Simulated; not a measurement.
The cell is an ordered 4-atom cell of B2SbN on the zincblende lattice (R3m); cell and atoms were relaxed with r2SCAN. The symmetry is R3m (No. 160, trigonal); conventional cell a = 3.248 Å, c = 15.968 Å, 12.15 Å³ an atom. N has 4 B at 1.53–1.94 Å; Sb has 4 B at 2.15–2.26 Å and 6 Sb at 3.25 Å; B has 3 N at 1.94 Å and 1 Sb at 2.26 Å; B has 1 N at 1.53 Å and 3 Sb at 2.15 Å.

The questions ask for values computed with a plane-wave code on this geometry. These are computed values for a non-magnetic cell that may be hypothetical; none is a measurement.

(1) Is there a gap with PBE, and of what kind?

(2) What does PBE+SOC give for the gap (10×10×10 mesh)?

(3) Estimate the gap with r2SCAN on 10×10×10.

## Answers

(1) PBE gives no gap: the lowest nominally empty band dips 1.16 eV below the top of the last filled one (its bottom at F, the top at Γ), so the cell is a metal or semimetal at this level.

(2) With PBE+SOC the bands overlap by 1.04 eV (counted from 1, band 26 peaks at Γ and band 27 bottoms out at F): no gap.

(3) r2SCAN gives no gap: the lowest nominally empty band dips 1.16 eV below the top of the last filled one (its bottom at F, the top at Γ), so the cell is a metal or semimetal at this level.

Only the levels marked +SOC include spin-orbit coupling.

Cost: 5 timed runs behind this (inputs of 4 atoms) took 3.6 to 24 s of wall time each (median 15 s), on 2 threads of Intel Xeon 6975P-C (Granite Rapids). For example: PBE band structure, 3.6 s; r2SCAN single point, 7.9 s; r2SCAN relaxation, 19 s; PBE relaxation, 24 s. Each time covers all that its run computed. The hosts were shared with other jobs. The program was a development build.
